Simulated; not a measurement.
## Levels of theory for B4SbN3 (ordering on zincblende)

All numbers come from an electronic-structure code. (Calculated; non-magnetic; the phase may be known or hypothetical.)

Structure: B4SbN3 as one 8-atom ordering (Amm2) on the zincblende lattice (it has left that coordination), at its r2SCAN minimum. It is orthorhombic, Amm2 (No. 38); conventional cell a = 2.639 Å, b = 7.579 Å, c = 8.805 Å, 11.01 Å³ an atom. N has 2 B at 1.32 Å; N has 3 B at 1.46–1.51 Å; Sb has 4 B at 2.31–2.45 Å and 2 Sb at 2.64 Å; B has 2 N at 1.32 Å; B has 2 N at 1.46 Å and 1 Sb at 2.31 Å; B has 2 N at 1.51 Å and 2 Sb at 2.45 Å.

```yaml
crystal:
  lattice:
    - [2.63889, 0.00000, 0.00000]
    - [0.00000, 3.78958, 4.40256]
    - [0.00000, -3.78958, 4.40256]
  atoms:
    - { symbol: N, position: [0.00000, 0.92244, 0.92244] }
    - { symbol: N, position: [0.50000, 0.05165, 0.39595] }
    - { symbol: N, position: [0.50000, 0.39595, 0.05165] }
    - { symbol: Sb, position: [0.00000, 0.54389, 0.54389] }
    - { symbol: B, position: [0.50000, 0.91388, 0.91388] }
    - { symbol: B, position: [0.00000, 0.94148, 0.42086] }
    - { symbol: B, position: [0.00000, 0.42086, 0.94148] }
    - { symbol: B, position: [0.50000, 0.30984, 0.30984] }
```

Relaxed lattice by functional, symmetry kept:
```json
{"functional": "PBE", "k mesh": "8×6×6", "a (Å)": "2.652", "b (Å)": "7.638", "c (Å)": "8.817", "volume (Å³/atom)": "11.16"}
{"functional": "r2SCAN", "k mesh": "8×4×4", "a (Å)": "2.639", "b (Å)": "7.579", "c (Å)": "8.805", "volume (Å³/atom)": "11.01"}
```

On this one geometry the levels give:

| level | k mesh | gap (eV) | kind | edges | least direct gap (eV) | rough cost |
| --- | --- | --- | --- | --- | --- | --- |
| PBE | 10×4×4 | none (overlap 1.73) | – | – | – | 27 core-seconds |
| PBE+SOC | 10×4×4 | none (overlap 1.74) | – | – | – | 110 core-seconds |
| r2SCAN | 10×4×4 | none (overlap 1.74) | – | – | – | 40 core-seconds |

All runs use a smearing of 0.02 eV.
Wave cutoffs: 420 eV, 500 eV (r2SCAN).
Points off the special ones are mesh points or PBE's searched band edges, reused at the other levels.
Costs come from shared machines and give only the order; PBE's includes the band path. The runs had 4 threads of Arm Neoverse V1, with other jobs on the host.

r2SCAN gives no gap: the lowest nominally empty band dips 1.74 eV below the top of the last filled one (its bottom at T, the top at Σ₀–Γ (0.20 of the way from Σ₀)), so the cell is a metal or semimetal at this level. PBE+SOC gives no gap: the lowest nominally empty band dips 1.74 eV below the top of the last filled one (its bottom at T–Y (0.10 of the way from T), the top at Σ₀–Γ (0.20 of the way from Σ₀)), so the cell is a metal or semimetal at this level.

No level opens a gap, but no hybrid is among them, and semilocal functionals can close a real gap.

Only the levels marked +SOC include spin-orbit coupling.
